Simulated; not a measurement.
# CsCl (Pm-3m): topological invariants, part 2 of 2

Is CsCl (Pm-3m) topological at this level? Invariants are computed plane by plane.

DFT PBEsol with spin–orbit coupling, plane waves, PAW.

### Step 4. Volume × 0.96, atoms carried along

Contents of input.yaml:

```yaml
crystal:
  lattice:
    - [4.0672767814, 0.0, 0.0]
    - [0.0, 4.0672767814, 0.0]
    - [0.0, 0.0, 4.0672767814]
  atoms:
    - { symbol: Cs, position: [0.0, 0.0, 0.0] }
    - { symbol: Cl, position: [0.5, 0.5, 0.5] }
basis:
  ecutwfc: 420
  ecutrho_ratio: 4
kpoints:
  mp_grid: { grid: [6, 6, 6] }
hamiltonian:
  xc: pbesol
scf:
  occupations: { method: gaussian, width: 0.05 }
output:
  forces: true
  stress: true
  eigenvalues: true
  populations: true
  topological_invariants: true
magnetization:
  noncollinear: true
  spin_orbit: true
```

Launch:

```sh
> dft run input.yaml --threads 4 --pin off --max-ram 9216MiB --backend cpu --events-out ev --progress --plain --runs-dir out
```

Output:

```text
Warning: RAYON_NUM_THREADS=4 ignored (pool sized by the plan → 4); use --threads N
Engine: dft, x86_64-unknown-linux-gnu
Pseudopotentials: kind: paw_fr
Pseudopotential: Cs, paw_fr, valence charge 9, recommended cutoff 420 eV (normal), Cs.paw#standard-fr
Pseudopotential: Cl, paw_fr, valence charge 7, recommended cutoff 420 eV (normal), Cl.paw#standard-fr
Functional definition: PBEsol
  exchange = pbesol_x
  correlation = pbesol_c
non-collinear run that drives no moment, with spin-orbit: no starting moment large enough to seed its density (crystal.atoms[].spin), no starting occupations that ask for one, no magnetisation constraint and no magnetic field, so the semilocal B_xc is pinned to zero
Crystal: 2 atoms, lattice volume = 67.284 Å³
Basis set: ecut = 420 eV, 1357 PW (Γ), exchange–correlation on 60×60×60 points (8 copies of the dense FFT grid, shifted against one another)
Bands: 24, of which v1, the nominal top of the filled ones, is band 16 counted from 1 (15 counted from 0)
Symmetry: 48 space group operations + 48 with time reversal
Magnetic group: BNS 221.93 (UNI 1595), of the structure as read, at distance tolerance 4.1e-5 Å
k-points: 20 of 216
Projection manifold: j_resolved (fully-relativistic pseudo-atomic orbitals)
Non-local potential: Cs, projectors of the file, l = 0: 3, l = 1: 4, l = 2: 4, l = 3: 4
Non-local potential: Cl, projectors of the file, l = 0: 2, l = 1: 4, l = 2: 4
PAW form: soft (Blöchl's): semilocal exchange-correlation on the pseudo side does not see the compensation charge
PAW frozen core: Cs, regenerated for the run's functional, and the local potential with it (the file was generated under x = pbe(κ = 0.804, μ = 0.2195149727645171), c = pbe(β = 0.06672455060314922))
PAW frozen core: Cl, regenerated for the run's functional, and the local potential with it (the file was generated under x = pbe(κ = 0.804, μ = 0.2195149727645171), c = pbe(β = 0.06672455060314922))
PAW one-centre angular grid: Cs, 194 points (default); XC on 64 Gauss nodes
PAW one-centre angular grid: Cl, 110 points (default); XC on 64 Gauss nodes
Initial density: superposition of atomic densities (chi_scale 0.1, normalization cell, long waves kept (reshape's long-wave potential 0.00 eV rms))
Initial wavefunctions: pseudopotential atomic-orbital guess
Functional: x = pbesol(κ = 0.804, μ = 0.12345679012345678), c = pbesol(β = 0.046)
SCF iter   1: F=—  HF=-6655.460587 eV  |F-HF|=—  |Δ(HF+E_count)|=         —  Δρ=4.07e-2  dr2=2.16e0  dr2_m=0.00e0 (ungated)  ethr=3.10e-3  |M|=0.00e0 ∫|m|=0.00e0 μB  |m|>n=0.0e0 m-floor=0.0e0 τ_xc=0.0e0  β_m=0.30  ⟨swp⟩=9.2  Hψ=1531  notcnv=0
preconditioner: auto → none  [insulator: Δε(μ)=3.420 eV  Ē_g=11.591 eV  σ=0.050 eV  W_gap=1.00  n_scr=6 (ndim 8)  ℏωp=16.9 eV  f_vac=0.000  D(μ)=0.00/eV (n_scr^D=0)  ε∞_Penn≈3.1]
SCF iter   2: F=—  HF=-6654.751080 eV  |F-HF|=—  |Δ(HF+E_count)|=   7.10e-1  Δρ=1.09e-2  dr2=1.60e-1  dr2_m=0.00e0 (ungated)  ethr=3.10e-3  |M|=0.00e0 ∫|m|=0.00e0 μB  |m|>n=0.0e0 m-floor=0.0e0 τ_xc=0.0e0  β_m=0.35  ⟨swp⟩=3.0  Hψ=558  notcnv=0  defer=56
SCF iter   3: F=—  HF=-6654.699419 eV  |F-HF|=—  |Δ(HF+E_count)|=   5.17e-2  Δρ=3.70e-3  dr2=1.29e-2  dr2_m=0.00e0 (ungated)  ethr=9.97e-4  |M|=0.00e0 ∫|m|=0.00e0 μB  |m|>n=0.0e0 m-floor=0.0e0 τ_xc=0.0e0  β_m=0.54  ⟨swp⟩=3.7  Hψ=524  notcnv=0  defer=56
SCF iter   4: F=—  HF=-6654.701419 eV  |F-HF|=—  |Δ(HF+E_count)|=   2.00e-3  Δρ=8.76e-4  dr2=5.19e-4  dr2_m=0.00e0 (ungated)  ethr=8.07e-5  |M|=0.00e0 ∫|m|=0.00e0 μB  |m|>n=0.0e0 m-floor=0.0e0 τ_xc=0.0e0  β_m=0.69  ⟨swp⟩=2.0  Hψ=413  notcnv=0  defer=56
SCF iter   5: F=—  HF=-6654.701804 eV  |F-HF|=—  |Δ(HF+E_count)|=   3.85e-4  Δρ=1.22e-4  dr2=1.13e-5  dr2_m=0.00e0 (ungated)  ethr=3.24e-6  |M|=0.00e0 ∫|m|=0.00e0 μB  |m|>n=0.0e0 m-floor=0.0e0 τ_xc=0.0e0  β_m=0.73  ⟨swp⟩=2.0  Hψ=365  notcnv=0  defer=56
SCF iter   6: F=—  HF=-6654.701804 eV  |F-HF|=—  |Δ(HF+E_count)|=   4.46e-7  Δρ=1.69e-5  dr2=1.24e-7  dr2_m=0.00e0 (ungated)  ethr=7.07e-8  |M|=0.00e0 ∫|m|=0.00e0 μB  |m|>n=0.0e0 m-floor=0.0e0 τ_xc=0.0e0  β_m=0.83  ⟨swp⟩=2.0  Hψ=382  notcnv=0  defer=56
SCF iter   7: F=-6654.701804 eV  HF=-6654.701804 eV  |F-HF|=1.11e-10  |Δ(HF+E_count)|=   2.63e-7  Δρ=1.51e-6  dr2=2.03e-9  dr2_m=0.00e0 (ungated)  ethr=6.25e-10  |M|=0.00e0 ∫|m|=0.00e0 μB  |m|>n=0.0e0 m-floor=0.0e0 τ_xc=0.0e0  ⟨swp⟩=10.9  Hψ=1430  notcnv=0
Converged-ψ floor refinement (derivative, response, wavefunction or occupation consumer): ⟨swp⟩=5.7  Hψ=2367  notcnv=0
SCF 1 converged in 7 iterations: F = -6654.701804 eV  dr2 = 2.03e-9
NSCF: frozen V_eff on 10 k-points
SCF converged after 7 iterations
Magnetization: |M| = 0.0000 μB,  M = (+0.0000, +0.0000, +0.0000) μB
Absolute magnetization: 0.0000 μB (∫|m|)
  site 0: m = (+0.0000, +0.0000, +0.0000) μB, |m| = 0.0000 μB  (R = 1.45 Å)
  site 1: m = (+0.0000, +0.0000, +0.0000) μB, |m| = 0.0000 μB  (R = 1.45 Å)
Free energy (F): -6654.701804 eV
Harris-Foulkes:  -6654.701804 eV  (|F-HF|=1.11e-10)
Internal energy: -6654.701804 eV  (E = F + TS)
E sigma→0 (E₀):  -6654.701804 eV
Fermi energy:    5.923104 eV
--- Per-component energies (eV) ---
  E_band       = -49.973883
  E_kinetic    = 304.474061
  E_local      = -410.711108  (includes V_loc(G=0)·N_el)
  E_nonlocal   = 60.014364
  E_hartree    = 132.283522
  E_xc         = -279.789955
  E_vxc        = -249.014826  (∫ρ·V_xc dr)
  E_paw        = -5629.400497  (= ΣΔE_a)
  E_vpaw       = -19.303241  (= ΣTr[D̂ρ^β])
  E_aug_tail   = 0.000092  (compensation charges beyond the density's cutoff)
  E_ewald      = -831.795730
  E_core_change = 0.223448  (= ΣΔE_core)
  E_smearing   = -0.000000  (= −TS)
  E_closure    = 0.000000  (closes the sum)
  Σ components = -6654.701804   (vs F -6654.701804, Δ=0.00e0)
--- Forces (eV/Å), atoms counted from 1 ---
  atom   1  Cs     0.00000000    -0.00000000     0.00000000
  atom   2  Cl    -0.00000000    -0.00000000     0.00000000
  max |Σ_I F_I| component: 1.79e-29 eV/Å
--- Stress (GPa, compression-positive) ---
        0.008312       0.000000       0.000000
        0.000000       0.008312       0.000000
        0.000000       0.000000       0.008312
  P = ⅓ Tr σ = 0.0083 GPa (0.083 kbar)
--- Band table (eV; the first three rows and the last of 20) ---
  k-point 0: bands = ["-16.0068", "-16.0068", "-8.9406", "-8.9406", "-3.6240", "-3.6240", "-1.9670", "-1.9670", "-1.9670", "-1.9670", "3.1289", "3.1289", "3.3469", "3.3469", "3.3469", "3.3469", "8.4993", "8.4993", "8.4993", "8.4993", "8.5185", "8.5185", "13.3819", "13.3819"]
  k-point 1: bands = ["-15.9823", "-15.9823", "-8.9553", "-8.9553", "-3.6520", "-3.6520", "-2.0662", "-2.0662", "-1.9193", "-1.9193", "2.8585", "2.8585", "3.1669", "3.1669", "3.2712", "3.2712", "8.6923", "8.6923", "9.1055", "9.1055", "9.2702", "9.2702", "13.1294", "13.1294"]
  k-point 2: bands = ["-15.9323", "-15.9323", "-8.9890", "-8.9890", "-3.7247", "-3.7247", "-2.2048", "-2.2048", "-1.8192", "-1.8192", "2.2450", "2.2450", "3.0196", "3.0196", "3.1119", "3.1119", "9.2063", "9.2063", "10.2984", "10.2984", "11.0562", "11.0562", "12.8742", "12.8742"]
  k-point 19: bands = ["-15.7452", "-15.7452", "-8.7558", "-8.7558", "-4.1393", "-4.1393", "-2.5990", "-2.5990", "-2.5990", "-2.5990", "1.9769", "1.9769", "2.0665", "2.0665", "2.0665", "2.0665", "11.8759", "11.8759", "11.8759", "11.8759", "11.8783", "11.8783", "13.3182", "13.3182"]
--- Löwdin populations: 2 sites ---
  site symbol       q [e]
     0     Cs      8.2044
     1     Cl      7.7044
  spilling = 0.005697 (of n_electrons = 16.000000)
--- Topological invariants of the lowest 16 bands, as many as the electrons (of this functional, at the state reached) ---
  Z2 = 0;(000), z4 = 0
  bands 16 and 17 are separated throughout the zone, as estimated from the states at the SCF's k-points
  smallest direct gap kept (no minimum is searched for): 5.1524 eV, known to 2.0e-4 eV, at k = (0.0000, 0.0000, 0.0000) in reciprocal vectors
  plane       ν
  k1 = 0      0
  k1 = 1/2    0
  k2 = 0      0
  k2 = 1/2    0
  k3 = 0      0
  k3 = 1/2    0
```

Run time: 14 s. Hardware: 4 threads of Intel Xeon at 2.50GHz (Skylake/Cascade Lake), shared host; peak memory 0.69 GiB.

Result: volume 33.642 Å³/atom, pressure 0.01 GPa, gap on the mesh 5.15 eV.

Invariants of the lowest 16 bands, plane by plane:

```
axis   plane  result  index
  b1  centre      z2      0
  b1    face      z2      0
  b2  centre      z2      0
  b2    face      z2      0
  b3  centre      z2      0
  b3    face      z2      0
```

Odd-parity bands at the invariant momenta: (0.00, 0.00, 0.00) 12; (0.00, 0.00, 0.50) 8; (0.00, 0.50, 0.00) 8; (0.00, 0.50, 0.50) 12; (0.50, 0.00, 0.00) 8; (0.50, 0.00, 0.50) 12; (0.50, 0.50, 0.00) 12; (0.50, 0.50, 0.50) 8.

### Step 5. Results

What follows sums up all 2 parts.

```
                 quantity    value
   invariants, volume × 1  (0;000)
invariants, volume × 0.96  (0;000)
invariants, volume × 1.05  (0;000)
```

**Reading.** The Z2 indices are (0;000): topologically trivial. The same holds at the other volumes. The band order is that of a semilocal functional.
